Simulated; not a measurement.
## Formation energy of LaTe₂ in the UAs2-type structure

The computed numbers are results of PBE, scalar-relativistic (no spin polarisation) in a plane-wave PAW code at 420 eV, Γ-centred 6×6×4 mesh, 0.05 eV Gaussian smearing; PAW files: the program's generated set soft_2.

The start was a prototype's sites filled with these elements; the Crystallography Open Database holds the compound in this structure.

The structure is tetragonal, space group P4/nmm (No. 129). Conventional cell: a = 4.576 Å, b = 4.576 Å, c = 9.254 Å, α = 90.00°, β = 90.00°, γ = 90.00°. La (site symmetry 4mm) is surrounded by 9 Te at 3.34 to 3.41 Å. Around Te (site symmetry 4mm) lie 5 La at 3.34 to 3.35 Å. Te (site symmetry -4m2) is surrounded by 4 Te at 3.24 Å and 4 La at 3.41 Å. (Shells end 15 % past the nearest neighbour.)

The elements were computed in their standard states with the same datasets, cutoff and functional. Total energies depend on the potentials used, so only differences within one code and one set of settings carry meaning.

Energy of the relaxed cell (6 atoms, smearing extrapolated to zero): -40428.417 eV. Elements, in eV/atom: La -6250.096, Te -6979.958.

Q: What is the formation energy?

A: [-40428.417 − (2 × -6250.096 + 4 × -6979.958)] / 6 = -1.40 eV/atom, or -135 kJ per mole of atoms.

The value is for 0 K, without zero-point energy. A negative value shows stability against the elements alone, not against other compounds or structures.

Scalar-relativistic only: spin–orbit splittings of the heavy atoms' levels are missing.

Cost: the PBE single point behind this (6 atoms in its input) took 17 s of wall time on 4 threads of Intel Xeon 6975P-C (Granite Rapids), with a peak memory of 1.3 GiB. Launch command: `dft run input.yaml --threads 4 --pin off --max-ram 8192MiB --backend cpu --events-out ev --progress --plain --runs-dir out`. The host was shared, and the program was a development build.
